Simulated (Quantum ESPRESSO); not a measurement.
Crystal: GaN.

```
CELL_PARAMETERS angstrom
2.98064 0.00000 0.00000
-1.49032 2.58131 0.00000
0.00000 0.00000 2.68337
ATOMIC_POSITIONS crystal
Ga 0.66667 0.33333 0.50000
N 0.00000 0.00000 0.00000
```

The cell was built by a generator and needn't be a form met in nature.

| Property | Result |
| --- | --- |
| Program | Quantum ESPRESSO 7.5 |
| Task | single point |
| Functional | PBE |
| Potentials or basis | SSSP 1.3 efficiency PBE |
| Cutoff | 952 eV |
| Density cutoff | 7619 eV |
| k mesh | 10 × 10 × 10 |
| Occupations | fermi-dirac, width 0.05 eV |
| Spin | no spin polarisation |

On this cell: pressure -0.3 GPa; largest force under 0.003 eV/Å; band gap on the k mesh none (metal or under the smearing width).

The same run follows on a disturbed copy (atoms moved at random, drawn with an rms of 0.05 Å):

```xyz
2
Lattice="2.9806 0.0000 0.0000 -1.4903 2.5813 0.0000 0.0000 0.0000 2.6834" Properties=species:S:1:pos:R:3 pbc="T T T"
Ga    1.4631    0.8367    1.2778
N    -0.0439   -0.0319    0.0153
```

Task: What changes?

Result: The energy (extrapolated to zero smearing) moves by -1.4 meV/atom; pressure 0.4 GPa; largest force 0.103 eV/Å; band gap on the k mesh none (metal or under the smearing width).

Forces in eV/Å, atoms in the order of the input:
```
Ga  -0.060 -0.028 -0.080
N    0.060  0.028  0.080
```

Stress tensor (GPa, compression positive):
```
 0.49  0.26 -0.28
 0.26  0.24 -0.13
-0.28 -0.13  0.34
```

The energy falls, though the first cell shows no forces: that form is unstable against this distortion, unless noise or another electronic state is at work.

Timing: of two timed runs behind this (PBE single point; inputs of 2 atoms), the shorter took 3.1 min of wall time and the longer 7.7 min, on one thread of Arm Neoverse V1. Launch command: `OMP_NUM_THREADS=1 pw.x -in pw.in > pw.out`. The hosts were shared with other jobs, which can slow a run.
